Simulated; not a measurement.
Level of theory: DFT PBE, scalar-relativistic, plane waves, PAW. Settings: cutoff 420 eV, Γ-centred meshes spaced at most about 0.3 Å⁻¹, and about 0.25 Å⁻¹ or finer for metals (2π included), Gaussian smearing. No spin polarisation.

Temperature and zero-point effects are left out.

Question: Order these relaxed structures of Li₄Zr₃O by energy, lowest first, with the energy over the lowest of them.
A.

```
Li Zr O
1.0
     5.23582   -1.50864    0.00000
     5.23582    1.50864    0.00000
    -0.38942    0.00000    9.28013
Li Zr O
4 3 1
Cartesian
  6.3574 0.0000 0.4025
  9.8955 0.0000 1.7540
  0.1867 0.0000 7.5262
  3.7248 0.0000 8.8776
  2.2182 0.0000 3.3820
  5.0411 0.0000 4.6401
  7.8641 0.0000 5.8981
  0.0000 0.0000 0.0000
```

B.

```
Li Zr O
1.0
     3.20677    0.00000    0.00000
    -1.60338    2.77714    0.00000
     0.00000    0.00000   17.73487
Li Zr O
4 3 1
Direct
  0.00000 0.00000 0.85365
  0.66667 0.33333 0.44281
  0.33333 0.66667 0.58187
  0.66667 0.33333 0.71525
  0.33333 0.66667 0.99582
  0.66667 0.33333 0.14952
  0.33333 0.66667 0.29302
  0.00000 0.00000 0.07506
```

Answer: B (0 meV/atom), A (23 meV/atom). Forms: B P3m1; A C2/m. Counting Li or Zr atoms around O (for each partner element, those within 1.25 times its shortest distance or 1.15 times the sum of covalent radii, where it is the nearest in units of that sum or under 1.3): B has O 6; A has O 6. Both come from invented guesses. The lowest form computed isn't among them: it has space group I4/mmm (No. 139), 18.6 Å³/atom and lies 39 meV/atom below the best shown.

The k mesh leaves some 4 meV/atom of noise in the energy of each metallic cell. Cells relaxed within their symmetry can be saddle points. Some candidate types were left out of the draw beforehand, so a known form may be missing.
